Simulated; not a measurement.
**Si7B (P-43m)**

Method: DFT PBE, scalar-relativistic, plane waves, PAW.

Cutoff 420 eV; k points 6×6×6 on the computed 8-atom cell (Γ-centred); Gaussian smearing, width 0.10 eV; no spin polarisation.

The structure is relaxed at this level of theory with its symmetry kept, and needn't be the ground state of this composition.

```cif
data_structure
_symmetry_space_group_name_H-M 'P 1'
_symmetry_Int_Tables_number 1
_cell_length_a 5.2640
_cell_length_b 5.2640
_cell_length_c 5.2640
_cell_angle_alpha 90.000
_cell_angle_beta 90.000
_cell_angle_gamma 90.000
_cell_volume 145.87
loop_
_atom_site_label
_atom_site_type_symbol
_atom_site_fract_x
_atom_site_fract_y
_atom_site_fract_z
_atom_site_occupancy
Si1 Si 0.22687 0.22687 0.22687 1
Si2 Si 0.00000 0.50000 0.50000 1
Si3 Si 0.50000 0.50000 0.00000 1
Si4 Si 0.50000 0.00000 0.50000 1
Si5 Si 0.77313 0.22687 0.77313 1
Si6 Si 0.77313 0.77313 0.22687 1
Si7 Si 0.22687 0.77313 0.77313 1
B1 B 0.00000 0.00000 0.00000 1
```

| Item | Value |
| --- | --- |
| Space group | P-43m (No. 215) |
| Volume per atom | 18.23 Å³ |
| Formation energy from the elements' standard states (uncorrected) | +0.110 eV/atom |
| Kohn–Sham band gap | none (metal) |
| Density of states at the Fermi level | 2.5 states/eV per cell |
| Orbital (Löwdin) character within 0.5 eV of the Fermi level | Si 3p 88 %, B 2p 7 % |
| Bulk modulus | 96 GPa |
| Its pressure derivative | 4.1 |
| Bader charge by site (e) | Si (4 in the cell) 0.41, Si (3 in the cell) -0.10, B (1 in the cell) -1.36 |

The cell was found from a structure generator's guess, not taken from experiment. Löwdin shares on free-atom orbitals overweight diffuse shells.

Wall time of the runs with 8 atoms in the input, where recorded: PBE cell relaxation (2 runs), 4 to 11 s each; PBE single point, 1.7 min. They ran on one thread of AMD EPYC 9R45 (Zen 5). Launch command: `dft run input.yaml --threads 1 --pin off --max-ram 2560MiB --backend cpu --events-out ev --progress --plain --runs-dir out`. Each time covers all that its run computed. The hosts were shared, and the program was a development build.
